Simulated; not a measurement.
## CaClF, settings compared

Run with:

```bash
dft run input.yaml --threads 1 --pin off --max-ram 2560MiB --backend cpu --events-out ev --progress --plain --runs-dir out
```

Input:

```yaml
crystal:
  lattice:
    - [4.0564, 0.0, 0.0]
    - [0.0, 4.0564, 0.0]
    - [0.0, 0.0, 6.840695]
  atoms:
    - { symbol: Ca, position: [0.25, 0.25, 0.2015] }
    - { symbol: Ca, position: [0.75, 0.75, 0.7985] }
    - { symbol: F, position: [0.75, 0.25, 0.0] }
    - { symbol: F, position: [0.25, 0.75, 0.0] }
    - { symbol: Cl, position: [0.25, 0.25, 0.6429] }
    - { symbol: Cl, position: [0.75, 0.75, 0.3571] }
  symmetry: { tolerance: 0.0003 }
kpoints:
  mp_grid: { grid: [5, 5, 3], shift: [0, 0, 0] }
magnetization:
  spin_polarized: false
scf:
  occupations: { method: fermi_dirac }
hamiltonian:
  pseudopotentials: { kind: paw }
  xc: r2scan
basis:
  ecutwfc: 500
output:
  forces: true
  stress: true
  eigenvalues: true
```

Origin of the cell: a known structure type with other elements, at an estimated volume, so it need not be a known compound.

The smearing width isn't typed, so it takes its default of 0.1 eV.

Output of this run (shortened):

```
Pseudopotentials: kind: paw
Pseudopotential: Ca, paw, valence charge 10, recommended cutoff 500 eV (meta_gga), Ca.paw
Pseudopotential: F, paw, valence charge 7, recommended cutoff 500 eV (meta_gga), F.paw
Pseudopotential: Cl, paw, valence charge 7, recommended cutoff 500 eV (meta_gga), Cl.paw
Functional definition: r2SCAN
  exchange = r2scan_x(k0 = k0, k1 = k1, a1 = a1)
  correlation = r2scan_c
Crystal: 6 atoms, lattice volume = 112.559 Å³
Basis set: ecut = 500 eV, 2913 PW (Γ), exchange–correlation on 120×120×200 points (64 copies of the dense FFT grid, shifted against one another)
Bands: 30, of which v1, the nominal top of the filled ones, is band 24 counted from 1 (23 counted from 0)
Symmetry: 16 space group operations
[… 11 lines left out …]
Initial density: superposition of atomic densities (neutral atoms: chi_scale 0, normalization atom), corrected by the library's trained network
Functional: x = r2scan, c = r2scan; τ floored in thin density (d = 2e-4 eV/Å³)
SCF iter   1: F=—  HF=-7444.891924 eV  Δρ=7.77e-3  dr2=6.32e-2  dr2_τ=6.65e-2
SCF iter   2: F=—  HF=-7444.977262 eV  Δρ=3.50e-3  dr2=7.84e-3  dr2_τ=1.06e-3  defer=19
SCF iter   3: F=—  HF=-7444.975506 eV  Δρ=1.18e-3  dr2=1.40e-3  dr2_τ=1.08e-4  defer=19
SCF iter   4: F=—  HF=-7444.975230 eV  Δρ=2.97e-4  dr2=6.07e-5  dr2_τ=1.07e-5  defer=19
SCF iter   5: F=—  HF=-7444.975241 eV  Δρ=4.77e-5  dr2=2.20e-6  dr2_τ=3.39e-7  defer=19
SCF iter   6: F=—  HF=-7444.975242 eV  Δρ=1.15e-5  dr2=1.44e-7  dr2_τ=2.75e-8  defer=19
SCF iter   7: F=-7444.975242 eV  HF=-7444.975242 eV  Δρ=2.73e-6  dr2=9.26e-9  dr2_τ=4.79e-10
SCF 1 converged in 7 iterations: F = -7444.975242 eV  dr2 = 9.26e-9
SCF converged after 7 iterations
Free energy (F): -7444.975242 eV
Harris-Foulkes:  -7444.975242 eV  (|F-HF|=2.40e-10)
Internal energy: -7444.975242 eV  (E = F + TS)
E sigma→0 (E₀):  -7444.975242 eV
Fermi energy:    6.704431 eV
--- Per-component energies (eV) ---
  E_band       = -412.317528
  E_kinetic    = 1290.733741
  E_local      = -3276.272969  (includes V_loc(G=0)·N_el)
  E_nonlocal   = 326.853841
  E_hartree    = 1167.458446
  E_xc         = -642.250178
  E_vxc        = -892.462003  (∫ρ·V_xc dr)
  E_paw        = -3465.929191  (= ΣΔE_a)
  E_vpaw       = -250.997935  (= ΣTr[D̂ρ^β])
  E_aug_tail   = 0.002141  (compensation charges beyond the density's cutoff)
  E_vtau       = 54.904929  (kinetic-family band-sum trace: ∫τ·v_τ [+ j·A + Jᵃ·Aᵃ] dr)
  E_ewald      = -2844.794145
  E_core_change = -0.776927  (= ΣΔE_core)
  E_smearing   = -0.000000  (= −TS)
  Σ components = -7444.975242   (vs F -7444.975242, Δ=0.00e0)
--- Forces (eV/Å), atoms counted from 1 ---
  atom   1  Ca    -0.000000     0.000000    -0.603410
  atom   2  Ca     0.000000     0.000000     0.603410
  atom   3  F      0.000000     0.000000    -0.000000
  atom   4  F     -0.000000     0.000000     0.000000
  atom   5  Cl     0.000000     0.000000     0.030001
  atom   6  Cl     0.000000     0.000000    -0.030001
  max |Σ_I F_I| component: 3.47e-18 eV/Å
--- Stress (GPa, compression-positive) ---
       -5.923144       0.000000      -0.000000
        0.000000      -5.923144       0.000000
       -0.000000       0.000000      -4.863778
  P = ⅓ Tr σ = -5.5700 GPa (-55.700 kbar)
```

The same input was run again with these changes:

1. `basis.ecutwfc` 500 → "800 eV"; `scf.algorithm` default → density_mixing
2. `kpoints.mp_grid.grid` [5, 5, 3] → [3, 3, 2]
3. `scf.eigensolver.kind` default → davidson; `basis.precision` default → f64; `basis.ecutwfc` 500 → "400 eV"
4. `crystal.symmetry` { tolerance: 0.0003 } → { detect: false }; `kpoints.mp_grid.grid` [5, 5, 3] → [2, 2, 1]

```tsv
run	end	SCF iterations	P (GPa)	max force component (eV/Å)	moment (μB)	ΔE(σ→0) (meV/atom)
base	converged	7	-5.57	0.603	–	0
1	converged	7	-5.58	0.604	–	-2.76
2	converged	7	-5.55	0.601	–	0.93
3	converged	7	-5.57	0.605	–	3.51
4	converged	7	-5.19	0.490	–	25.92
```

Energies are compared only where functional, datasets, charge and starting cell are the same.

Not properties of the system: run 4 (too coarse or loose: `kpoints.mp_grid.grid` = [2, 2, 1]).

Run 3: the cutoff lies below the datasets' advice.

Time of the base run: 7 s on 1 thread of Arm Neoverse V1, with other jobs on the host, peak memory 0.54 GiB, from the program's own first density.
